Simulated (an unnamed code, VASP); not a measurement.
ZnSe in VASP and in the unnamed code

POSCAR

```
ZnSe
1.0
    0.0472164706      2.8660397666      2.8660397666
    2.8660397666      0.0472164706      2.8660397666
    2.8660397666      2.8660397666      0.0472164706
Zn Se
1 1
Direct
    0.0000000000      0.0000000000      0.0000000000
    0.2500000000      0.2500000000      0.2500000000
```

INCAR.step1

```
SYSTEM = ZnSe
  PREC = Accurate
  ENCUT = 520
  ISMEAR = 0
  SIGMA = 0.02
  LREAL = .False.
  LASPH = .True.
  NELM = 100
  GGA = PE
  ALGO = Normal
  EDIFF = 1E-4
  LWAVE = .True.
  LCHARG = .False.
```

File INCAR.step2:

```
SYSTEM = ZnSe
  PREC = Accurate
  ENCUT = 520
  EDIFF = 1E-6
  ISMEAR = 0
  SIGMA = 0.02
  LREAL = .False.
  LASPH = .True.
  NELM = 100
  ALGO = Normal
  ISIF = 2
  LWAVE = .False.
  LCHARG = .False.
  METAGGA = R2SCAN
  LMIXTAU = .True.
  IBRION = 2
  NSW = 60
  EDIFFG = -0.002
  ISTART = 1
```

KPOINTS

```
Automatic mesh
0
Gamma
  9 9 9
  0 0 0
```

Input for the unnamed code:

```yaml
crystal:
  lattice:
    - [0.0472164706, 2.8660397666, 2.8660397666]
    - [2.8660397666, 0.0472164706, 2.8660397666]
    - [2.8660397666, 2.8660397666, 0.0472164706]
  atoms:
    - { symbol: Zn, position: [0.0, 0.0, 0.0] }
    - { symbol: Se, position: [0.25, 0.25, 0.25] }
basis:
  ecutwfc: 500
kpoints:
  mp_grid: { grid: [9, 9, 9] }
hamiltonian:
  xc: r2scan
scf:
  occupations: { method: gaussian, width: 0.02 }
output:
  forces: true
  stress: true
  eigenvalues: true
  write_density: true
  write_potential: true
  elf: true
  volumetric_format: npy
relax:
  adjacent_minimum: "off"
  f_tol: 0.002
  max_steps: 40
```

Change from the starting cell: strained cell.

Alike in both runs: task relaxation of the atoms; functional r2SCAN; k mesh 9 × 9 × 9; occupations gaussian, width 0.02 eV; no spin polarisation.

|  | VASP | unnamed code |
| --- | --- | --- |
| version | VASP 6.6.1 | unnamed code |
| potentials or method | VASP PAW PBE potentials, release 64 (Zn, Se) | scalar-relativistic, plane waves, PAW |
| plane-wave cutoff (eV) | 520 | 500 |
| valence electrons in the cell | 18 | 28 |

The unnamed code gave:

| Property | Result |
| --- | --- |
| gap on the k mesh at the Fermi level, each at its own relaxed structure (eV) | 1.76 |

Q: Which values does VASP return?

A: gap on the k mesh at the Fermi level, each at its own relaxed structure (eV): 1.77.

The two sets of potentials don't hold the same shells in valence. The unnamed code warned: «stress_scf_threshold_loose».

Run times:

|  | VASP | unnamed code |
| --- | --- | --- |
| wall time | not given | 13 s |
| run on | 1 core | 4 threads |
| processor | AMD EPYC 7R13 (Zen 3) | Intel Xeon Platinum 8488C (Sapphire Rapids) |
| launch command | `mpirun -np 1 vasp_std > vasp.out` | `dft run input.yaml --threads 4 --pin off --max-ram 8192MiB --backend cpu --events-out ev --progress --plain --runs-dir out` |

Each time is that of a single run on a host shared with other jobs, which can slow it. The unnamed code's time covers its whole relaxation, of 4 steps. The unnamed code was a development build. These times show the scale of the cost.
